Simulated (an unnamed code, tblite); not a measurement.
MgSe: GFN2-xTB, run from Python

These are simulated results from tblite 0.8.0, not measurements. The cell was built from a prototype and was relaxed with r2SCAN in plane waves (unnamed code). Not every such cell is a known phase. All runs are without spin polarisation.

Space group F-43m (No. 216), cubic; a = 5.947 Å in the conventional setting, 26.29 Å³ an atom. Around Mg lie 4 Se at 2.58 Å; around Se lie 4 Mg at 2.58 Å.

tblite solves periodic systems at the zone centre alone, so the script builds a cluster of 2×2×2 conventional cells (64 atoms), which folds in a coarse mesh of k points.

run.py reads:

```python
import json
from ase import Atoms
from ase.build import make_supercell
from ase.units import Bohr, GPa, Hartree
from tblite.interface import Calculator

atoms = Atoms(['Mg', 'Se'],
              cell=[[0.0, 2.973541, 2.973541], [2.973541, 0.0, 2.973541], [2.973541, 2.973541, 0.0]],
              scaled_positions=[[-0.0, 0.0, 0.0], [0.25, 0.25, 0.25]],
              pbc=True)
cluster = make_supercell(atoms, [[-2, 2, 2], [-2, -2, 2], [2, -2, 2]])
calc = Calculator('GFN2-xTB', cluster.numbers, cluster.positions / Bohr, lattice=cluster.cell[:] / Bohr, periodic=cluster.pbc)
calc.set('temperature', 0.02 / Hartree)
calc.set('max-iter', 150)
res = calc.singlepoint()
levels = res.get('orbital-energies') * Hartree
nv = round(res.get('orbital-occupations').sum() / 2)
cells = len(cluster) // len(atoms)
out = {'energy_per_cell': res.get('energy') * Hartree / cells, 'homo': levels[nv - 1], 'lumo': levels[nv],
       'stress': (-res.get('virial') * Hartree / cluster.get_volume() / GPa).tolist(), 'charges': res.get('charges')[:len(atoms)].tolist(), 'electrons': 2 * nv / cells}
json.dump(out, open('results.json', 'w'))
for key, value in out.items():
    print(key, value)
```

Command: `python run.py`.

What it printed:

```
------------------------------------------------------------
  cycle        total energy    energy error   density error
------------------------------------------------------------
      1     -111.6463347161  -1.1188620E+02   4.8788481E-01
      2     -120.8369445207  -9.1906098E+00   1.9156769E-01
      3     -122.7462628606  -1.9093183E+00   6.0031904E-02
      4     -123.0143733749  -2.6811051E-01   3.4585998E-02
      5     -121.1434468110   1.8709266E+00   1.3976017E-01
      6     -122.9989574291  -1.8555106E+00   3.6549412E-02
      7     -123.1345173653  -1.3555994E-01   9.9997197E-03
      8     -123.1339182375   5.9912778E-04   1.0346861E-02
      9     -123.1430335699  -9.1153325E-03   4.8953921E-03
     10     -123.1445643886  -1.5308186E-03   3.0213525E-03
     11     -123.1454818164  -9.1742781E-04   1.2278914E-04
     12     -123.1454694007   1.2415653E-05   3.5835362E-04
     13     -123.1454822518  -1.2851099E-05   8.8516629E-05
     14     -123.1454829648  -7.1301980E-07   2.8855153E-05
     15     -123.1454796389   3.3259112E-06   1.7894689E-04
     16     -123.1454809367  -1.2977836E-06   1.4086683E-04
     17     -123.1454829784  -2.0417275E-06   2.5329307E-05
     18     -123.1454830464  -6.7971499E-08   1.4234658E-06
------------------------------------------------------------

energy_per_cell -104.71747738540118
homo -12.19491860823105
lumo -9.687930837441483
stress [[0.1437390455752367, -1.2621812458217192e-05, 1.2621813529260665e-05], [-1.2621812458078956e-05, 0.1437390455751881, 1.2621813153382007e-05], [1.2621813529225702e-05, 1.2621813153333156e-05, 0.14373904557515885]]
charges [0.632850860347324, -0.6328485746181655]
electrons 8.0
```

The cycle table is in hartree for the whole cluster, and the lines after it are in eV (the energy for one cell). The printed stress is in GPa and positive in compression, and the pressure is its mean diagonal.

GFN2-xTB gives a gap of 2.51 eV. On the same cell, plane-wave PBE (unnamed code, 8×8×8 k points and the special points) gives a gap of 2.65 eV and r2SCAN a gap of 3.33 eV; on shared hosts these took about 3.2 and 8.2 core-seconds on the 2-atom cell. Semilocal gaps usually lie below measured ones. xTB was fitted to molecules, so gaps, charges and pressures of solids can be far off, and the gap also depends on the size of the cluster.

The same script was run on cells scaled at fixed shape and fractional coordinates:

```csv
volume (Å³/atom),energy (meV/atom),"pressure (GPa, positive in compression)",gap (eV)
23.14,56.1,6.33,4.01
24.71,13.2,2.65,3.15
26.29,0.0,0.14,2.51
27.87,7.4,-1.53,2.01
29.45,28.2,-2.65,1.62
```

A Birch-Murnaghan fit puts the minimum at 26.42 Å³/atom, 0.5 % above the given cell, with a bulk modulus of 33 GPa at fixed shape.

xTB was fitted mostly to molecules, and a small cluster samples few k points, so gaps, pressures and kinks along a curve can be far from a solid's.

Spin-orbit coupling is left out.
